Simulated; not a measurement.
ZnP:

```xyz
2
Lattice="3.4194 0.0000 0.0000 0.0000 3.4194 0.0000 0.0000 0.0000 3.4194" Properties=species:S:1:pos:R:3 pbc="T T T"
Zn    0.0000    0.0000    0.0000
P     1.7097    1.7097    1.7097
```

The cell was built by a generator and needn't be a form met in nature.

Base run:

- Program: an electronic-structure code
- Functional: r2SCAN
- Potentials or basis: built-in PAW
- Cutoff: 500 eV (not typed: the program's choice for these potentials)
- k mesh: 8 × 8 × 8
- Occupations: fermi-dirac, width 0.05 eV
- Spin: no spin polarisation

Its results: band gap on the k mesh none (metal or under the smearing width); pressure -13.4 GPa.

The run is repeated on the same cell with these changes: functional from r2SCAN to LDA; cutoff from 500 eV (not typed: the program's choice for these potentials) to 420 eV (not typed: the program's choice for these potentials). What comes out?

Band gap on the k mesh none (metal or under the smearing width); pressure -16.2 GPa.

Caveats: the PAW data sets come from PBE, with cores solved anew for the run's functional, which leaves a small shift of forces and pressure.

Wall-clock times with 2 atoms in the input: LDA band structure, 1.7 s; r2SCAN band structure, 3.4 s. They ran on 2 threads of Arm Neoverse V2. The times give a sense of scale, and aren't a controlled comparison. The hosts were shared, so the times are rough. The program was a development build.
